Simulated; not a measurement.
All numbers below come from DFT PBE, scalar-relativistic, plane waves, PAW. Settings: cutoff 420 eV, Γ-centred meshes spaced at most about 0.3 Å⁻¹, and about 0.25 Å⁻¹ or finer for metals (2π included), Gaussian smearing. Spin is collinear.

All energies are static (0 K, no zero-point motion).

Two forms of MnGaC6N6 were relaxed alike.

1. (parallel moments up to 1.6 μB)

Space group Fm-3m (No. 225). a = 10.308 Å, b = 10.308 Å, c = 10.308 Å, α = 90.00°, β = 90.00°, γ = 90.00°
| atom | site | symmetry | x | y | z |
| --- | --- | --- | --- | --- | --- |
| Mn | 4a | m-3m | 0.0000 | 0.0000 | 0.0000 |
| Ga | 4b | m-3m | 0.5000 | 0.0000 | 0.0000 |
| C | 24e | 4m.m | 0.1897 | 0.0000 | 0.0000 |
| N | 24e | 4m.m | 0.3028 | 0.0000 | 0.0000 |

2. (parallel moments up to 1.6 μB)

Space group Fm-3m (No. 225). a = 10.460 Å, b = 10.460 Å, c = 10.460 Å, α = 90.00°, β = 90.00°, γ = 90.00°
```
atom  site  symmetry       x       y       z
  Mn    4b      m-3m  0.5000  0.0000  0.0000
  Ga    4a      m-3m  0.0000  0.0000  0.0000
   C   24e      4m.m  0.2041  0.0000  0.0000
   N   24e      4m.m  0.3155  0.0000  0.0000
```

Task: Which arrangement of the elements on these sites is preferred, and by what margin?

Result: Cell 1 is lower, by 115 meV/atom. The two share one framework of sites and differ in which element sits where. Cell 1 has space group Fm-3m (No. 225), 19.6 Å³/atom and no gap on its mesh; cell 2 has space group Fm-3m (No. 225), 20.4 Å³/atom and no gap. The shortest distance is 1.17 Å (C–N) in cell 1 and 1.17 Å (C–N) in cell 2. The denser one is the lower, and pressure would at first widen the difference. Even the lower one lies +0.29 eV/atom against the reference forms of the elements (uncorrected), so neither is stable at this level. In cell 1, Mn has 6 C at 1.96 Å; Ga is surrounded by 6 N at 2.03 Å; around C lie 1 N at 1.17 Å and 1 Mn at 1.96 Å; N has 1 C at 1.17 Å and 1 Ga at 2.03 Å. In cell 2, Mn has 6 N at 1.93 Å; Ga is surrounded by 6 C at 2.14 Å; around C lie 1 N at 1.17 Å and 1 Ga at 2.14 Å; N has 1 C at 1.17 Å and 1 Mn at 1.93 Å. Both come from invented guesses.

In such compounds of Mn a zero gap at this level may well be an artefact, since no Hubbard U is applied. Another magnetic order may lie lower. Cells relaxed within their symmetry can be saddle points.
